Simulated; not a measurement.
## Polymorphs of Ba₃Tb

Level of theory: DFT PBE, scalar-relativistic, plane waves, PAW, and for the lanthanide a 4f-in-core norm-conserving potential. Settings: cutoff 690 eV, Γ-centred meshes spaced at most about 0.3 Å⁻¹, and about 0.25 Å⁻¹ or finer for metals (2π included), Gaussian smearing. No spin polarisation.

The zero of energy is the elements' standard structures at the same level; no fitted shifts are applied.

These are static total energies at zero pressure. The comparison covers the computed candidates alone.

Invented guesses were relaxed alike, and ends that match in structure were merged. ΔE counts from the first row. Coordination counts all near atoms (those within 1.25 times the shortest distance at each site; a plus sign parts nearer from farther groups). The ends were matched against large subsets of the Crystallography Open Database and the Materials Project, so a missing match doesn't prove that a structure is unreported.

```csv
#,reached from,type and space group,atoms,Å³/atom,coordination,ΔE (meV/atom),gap on mesh (eV),in databases
1,V3Ru type (Fm-3m),"BiF3 (D0_3), Fm-3m (No. 225)",4,51.2,"Ba 8+6, Tb 8+6",0,0.00,no match
2,Sr3Mg type (Pm-3m),"Cu3Au (L1_2), Pm-3m (No. 221)",4,51.2,"Ba 12, Tb 12",23,0.00,no match
3,CrF3 type (R-3c),R-3c (No. 167),8,53.0,"Ba 2+12, Tb 12",112,0.00,no match
```

The lowest: Space group Fm-3m (No. 225), cubic, a = 9.357 Å. Ba on a site of symmetry -43m has 4 Ba at 4.05 Å, 4 Tb at 4.05 Å and 6 Ba at 4.68 Å; Ba on a site of symmetry m-3m is surrounded by 8 Ba at 4.05 Å and 6 Tb at 4.68 Å; Tb is surrounded by 8 Ba at 4.05 Å and 6 Ba at 4.68 Å. Its energy over the elements is +0.21 eV/atom. A positive value: parting into the elements would lower its energy. An observed structure of this formula, if there is one, may be missing.

```cif
data_structure
_symmetry_space_group_name_H-M 'Fm-3m'
_symmetry_Int_Tables_number 225
_cell_length_a 9.3568
_cell_length_b 9.3568
_cell_length_c 9.3568
_cell_angle_alpha 90.000
_cell_angle_beta 90.000
_cell_angle_gamma 90.000
_cell_volume 819.18
loop_
_atom_site_label
_atom_site_type_symbol
_atom_site_symmetry_multiplicity
_atom_site_Wyckoff_symbol
_atom_site_fract_x
_atom_site_fract_y
_atom_site_fract_z
_atom_site_occupancy
Ba1 Ba 8 c 0.25000 0.75000 0.75000 1
Ba2 Ba 4 b 0.50000 0.00000 0.00000 1
Tb1 Tb 4 a 0.00000 0.00000 0.00000 1
```

The second: Space group Pm-3m (No. 221), cubic, a = 5.894 Å. Around Ba lie 4 Tb at 4.17 Å and 8 Ba at 4.17 Å; around Tb lie 12 Ba at 4.17 Å. Counting all near atoms, the first has Ba 8+6, Tb 8+6 and the second has Ba 12, Tb 12. Cells relaxed within their symmetry can be saddle points.

```
Ba Tb
1.0
     5.89414    0.00000    0.00000
     0.00000    5.89414    0.00000
     0.00000    0.00000    5.89414
Ba Tb
3 1
Direct
  0.50000 0.50000 0.00000
  0.50000 0.00000 0.50000
  0.00000 0.50000 0.50000
  0.00000 0.00000 0.00000
```

Some structure types and database cells were kept out of the candidates from the start, so a known form may be missing.

The lanthanide is trivalent by construction, without f bands, f moments or other valences. The reference runs of the other elements, and any phases without the lanthanide, used 420 eV, which shifts energies against them by under 10 meV/atom. The lanthanide's reference is the lowest of its hcp, dhcp and fcc cells.
